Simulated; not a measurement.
Theory: DFT PBE, scalar-relativistic, plane waves, PAW. All cells share a 420 eV cutoff and Γ-centred k meshes spaced at most about 0.3 Å⁻¹ (about 0.25 or finer for metals, 2π included). No spin polarisation.

Temperature and zero-point effects are left out.

**Question.** Order these relaxed structures of SnF5 by energy, lowest first, with the energy over the lowest of them.
1.

Space group P6/mmm (No. 191). a = 4.126 Å, b = 4.126 Å, c = 5.359 Å, α = 90.00°, β = 90.00°, γ = 120.00°
```tsv
atom	site	symmetry	x	y	z
Sn	1a	6/mmm	0.0000	0.0000	0.0000
F	2c	-6m2	0.3333	0.6667	0.0000
F	3g	mmm	0.5000	0.0000	0.5000
```

2.

Space group R-3m:H (No. 166). a = 4.295 Å, b = 4.295 Å, c = 11.388 Å, α = 90.00°, β = 90.00°, γ = 120.00°
| atom | site | symmetry | x | y | z |
| --- | --- | --- | --- | --- | --- |
| Sn | 3a | -3m | 0.0000 | 0.0000 | 0.0000 |
| F | 9d | .2/m | 0.1667 | 0.8333 | 0.8333 |
| F | 6c | 3m | 0.6667 | 0.3333 | 0.6957 |

3.

Space group P4/mmm (No. 123). a = 4.337 Å, b = 4.337 Å, c = 6.833 Å, α = 90.00°, β = 90.00°, γ = 90.00°
| atom | site | symmetry | x | y | z |
| --- | --- | --- | --- | --- | --- |
| Sn | 1c | 4/mmm | 0.5000 | 0.5000 | 0.0000 |
| F | 1a | 4/mmm | 0.0000 | 0.0000 | 0.0000 |
| F | 2f | mmm. | 0.0000 | 0.5000 | 0.0000 |
| F | 2h | 4mm | 0.5000 | 0.5000 | 0.7248 |

**Answer.** 3 (0 meV/atom), 2 (467 meV/atom), 1 (812 meV/atom). Counting F atoms around Sn (those within 1.25 times the shortest such distance or 1.15 times the sum of covalent radii; a plus sign parts nearer from farther groups; the shortest distance is added where it is long for a bond): cell 3 has Sn 2+4; cell 2 has Sn 6+6; cell 1 has Sn 6 from 2.4 Å. All come from invented guesses.

Weakly bound directions are ill-defined at this level, which has no dispersion term (P4/mmm, P6/mmm), and this can change margins and order among such cells. In P4/mmm, R-3m, P6/mmm an odd number of electrons in the primitive cell allows no gap without spin; a larger cell or a magnetic state could open one. A magnetic state wasn't ruled out in cells without spin, among them P4/mmm, R-3m, P6/mmm. Cells relaxed within their symmetry can be saddle points. Some structure types and database cells were kept out of the candidates from the start, so a known form may be missing.
